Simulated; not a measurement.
input.yaml

```yaml
crystal:
  lattice:
    - [2.8523884956, 0.0, 0.0]
    - [0.0, 2.8523884956, 0.0]
    - [0.0, 0.0, 2.8523884956]
  atoms:
    - { symbol: Cd, position: [0.0, 0.0, 0.0] }
hamiltonian:
  xc: lda
  pseudopotentials:
    kind: paw
    paw:
      Cd: "pseudopotentials/Cd.paw"
basis:
  ecutwfc: 420
  fft_grid_basis: typed
kpoints:
  mp_grid: { grid: [12, 12, 12], shift: [0, 0, 0] }
magnetization:
  spin_polarized: false
scf:
  occupations: { method: fermi_dirac, width: 0.1 }
  lower_state_search: "off"
output:
  stress: true
```

Output

```
Warning: the record states the generating functional pbe (its physics header spells it `PBE`), which answers neither for hamiltonian.xc's functional nor for the lda family's — results may be inconsistent (PPs are generated against a specific XC)
Engine: dft, x86_64-unknown-linux-gnu
Pseudopotentials: kind: paw
Pseudopotential: Cd, paw, valence charge 20, recommended cutoff 420 eV (normal) 
Functional definition: SPW92
  exchange = slater_x
  correlation = pw_c
Crystal: 1 atoms, lattice volume = 23.207 Å³
Basis set: ecut = 420 eV, 461 PW (Γ)
Bands: 14, of which v1, the nominal top of the filled ones, is band 10 counted from 1 (9 counted from 0)
Symmetry: 48 space group operations
Space group: Pm-3m (ITA 221), of the structure as read, at distance tolerance 2.9e-5 Å
k-points: 84 of 1728
Non-local potential: Cd, projectors of the file, l = 0: 3, l = 1: 2, l = 2: 2, l = 3: 1
PAW form: soft (Blöchl's): semilocal exchange-correlation on the pseudo side does not see the compensation charge
PAW frozen core: Cd, regenerated for the run's functional, and the local potential with it (the file was generated under x = pbe(κ = 0.804, μ = 0.2195149727645171), c = pbe(β = 0.06672455060314922))
PAW one-centre angular grid: Cd, 590 points (default); XC on 64 Gauss nodes
Initial density: superposition of atomic densities (neutral atoms: chi_scale 0, normalization atom), corrected by the library's trained network
Initial wavefunctions: pseudopotential atomic-orbital guess
Functional: x = slater, c = lda
SCF iter   1: F=—  HF=-8117.702870 eV  |F-HF|=—  |Δ(HF+E_count)|=         —  Δρ=8.88e-3  dr2=1.19e-2  ethr=1.77e-3  ⟨swp⟩=5.2  Hψ=5985  notcnv=0
SCF iter   2: F=—  HF=-8117.699200 eV  |F-HF|=—  |Δ(HF+E_count)|=   3.67e-3  Δρ=2.89e-3  dr2=1.03e-3  ethr=5.96e-5  ⟨swp⟩=2.7  Hψ=2601  notcnv=0
SCF iter   3: F=—  HF=-8117.698959 eV  |F-HF|=—  |Δ(HF+E_count)|=   2.41e-4  Δρ=7.96e-4  dr2=5.16e-5  ethr=5.14e-6  ⟨swp⟩=2.1  Hψ=1522  notcnv=0
SCF iter   4: F=—  HF=-8117.698973 eV  |F-HF|=—  |Δ(HF+E_count)|=   1.35e-5  Δρ=2.37e-5  dr2=1.29e-7  ethr=2.58e-7  ⟨swp⟩=1.3  Hψ=1352  notcnv=0
iter 5 did not close the SCF: its close was put off for the readings that it lacked (scf_convergence_deferred on its scf_iter line)
SCF iter   5: F=-8117.698973 eV  HF=-8117.698973 eV  |F-HF|=2.96e-10  |Δ(HF+E_count)|=   6.67e-8  Δρ=2.46e-6  dr2=6.74e-10  ethr=6.45e-10  ⟨swp⟩=2.2  Hψ=1735  notcnv=0
SCF iter   6: F=-8117.698973 eV  HF=-8117.698973 eV  |F-HF|=1.09e-11  |Δ(HF+E_count)|=  2.02e-10  Δρ=3.53e-7  dr2=1.96e-11  ethr=3.37e-12  ⟨swp⟩=1.0  Hψ=3475  notcnv=0
SCF 1 converged in 6 iterations: F = -8117.698973 eV  dr2 = 1.96e-11
SCF converged after 6 iterations
Free energy (F): -8117.698973 eV
Harris-Foulkes:  -8117.698973 eV  (|F-HF|=1.09e-11)
Internal energy: -8117.683547 eV  (E = F + TS)
E sigma→0 (E₀):  -8117.691260 eV
Entropy (-TS):   -0.015426 eV (-15.426 meV/atom)
Fermi energy:    12.806671 eV
--- Per-component energies (eV) ---
  E_band       = -426.474292
  E_kinetic    = 505.898244
  E_local      = -3143.348071  (includes V_loc(G=0)·N_el)
  E_nonlocal   = 39.099284
  E_hartree    = 1466.717081
  E_xc         = -176.091309
  E_vxc        = -222.132248  (∫ρ·V_xc dr)
  E_paw        = -3946.032982  (= ΣΔE_a)
  E_vpaw       = -539.425372  (= ΣTr[D̂ρ^β])
  E_aug_tail   = 0.000009  (compensation charges beyond the density's cutoff)
  E_ewald      = -2864.692372
  E_core_change = 0.766569  (= ΣΔE_core)
  E_smearing   = -0.015426  (= −TS)
  E_closure    = 0.000000  (closes the sum)
  Σ components = -8117.698973   (vs F -8117.698973, Δ=0.00e0)
--- Stress (GPa, compression-positive) ---
        0.106766       0.000000       0.000000
        0.000000       0.106766       0.000000
       -0.000000       0.000000       0.106766
  P = ⅓ Tr σ = 0.1068 GPa (1.068 kbar)
```

Command:

```sh
dft run input.yaml --threads 2 --pin off --max-ram 5120MiB --backend cpu --events-out ev --progress --plain --runs-dir out
```

On 2 threads of Intel(R) Xeon(R) Platinum 8375C CPU @ 2.90GHz (Ice Lake) (shared host) this took about 0.93 s of wall time and 1.5 s of CPU time.
